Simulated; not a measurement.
# Lattice vibrations of CdO at Γ

The calculation used DFT PBE, scalar-relativistic, plane waves, PAW. Cutoff 420 eV, 6×6×6 k-points (Γ-centred), fixed occupations. No spin polarisation. Phonons by linear response, acoustic sum rule imposed.

The cell, relaxed at this level:
```yaml
crystal:
  lattice:
    - [6.28769, 0.00000, 0.00000]
    - [0.00000, 6.28769, 0.00000]
    - [0.00000, 0.00000, 6.28769]
  atoms:
    - { symbol: Cd, position: [0.50000, 0.00000, 0.75000] }
    - { symbol: Cd, position: [0.75000, 0.50000, 0.00000] }
    - { symbol: Cd, position: [0.00000, 0.75000, 0.50000] }
    - { symbol: Cd, position: [0.50000, 0.00000, 0.25000] }
    - { symbol: Cd, position: [0.25000, 0.50000, 0.00000] }
    - { symbol: Cd, position: [0.00000, 0.25000, 0.50000] }
    - { symbol: O, position: [0.00000, 0.50000, 0.75000] }
    - { symbol: O, position: [0.75000, 0.00000, 0.50000] }
    - { symbol: O, position: [0.50000, 0.75000, 0.00000] }
    - { symbol: O, position: [0.00000, 0.50000, 0.25000] }
    - { symbol: O, position: [0.25000, 0.00000, 0.50000] }
    - { symbol: O, position: [0.50000, 0.25000, 0.00000] }
```

The cell was found from a structure generator's guess, not taken from experiment. The run warned that its linear response isn't converged on this k mesh, so dielectric tensors, Born charges and infrared intensities are rough, and the frequencies may be too.

Optical modes at Γ (transverse, no macroscopic field):
| frequency (meV) | degeneracy | IR intensity of the level ((D/Å)²/amu) |
| --- | --- | --- |
| 6.1 | 3 | 0.00 |
| 8.3 | 3 | 1.67 |
| 9.1 | 3 | 0.00 |
| 18.0 | 3 | 0.00 |
| 18.5 | 1 | 0.00 |
| 25.8 | 2 | 0.00 |
| 38.2 | 3 | 0.00 |
| 39.6 | 3 | 0.00 |
| 40.3 | 3 | 126.25 |
| 46.1 | 3 | 32.87 |
| 47.4 | 3 | 0.00 |
| 61.4 | 1 | 0.00 |
| 64.0 | 2 | 0.00 |

All 33 optical modes at Γ are real: no displacement of atoms at fixed cell lowers the energy to second order. Strains and modes at other wave vectors aren't tested by this run.

```json
{
 "Electronic dielectric constant ε∞ (principal values)": "6.30",
 "Static dielectric constant ε0 (principal values)": "11.5",
 "Refractive index √ε∞, mean": "2.51",
 "Kohn–Sham gap on the mesh": "0.31 eV",
 "Cost": "9.3 min on 4 threads of Arm Neoverse V2, with other jobs on the host, peak memory 5.5 GiB"
}
```

Born effective charges (e):
```csv
atom,Z*xx,Z*yy,Z*zz,mean
Cd (atom 1),2.11,2.11,2.51,2.24
O (atom 7),-1.76,-1.76,-3.19,-2.24
```
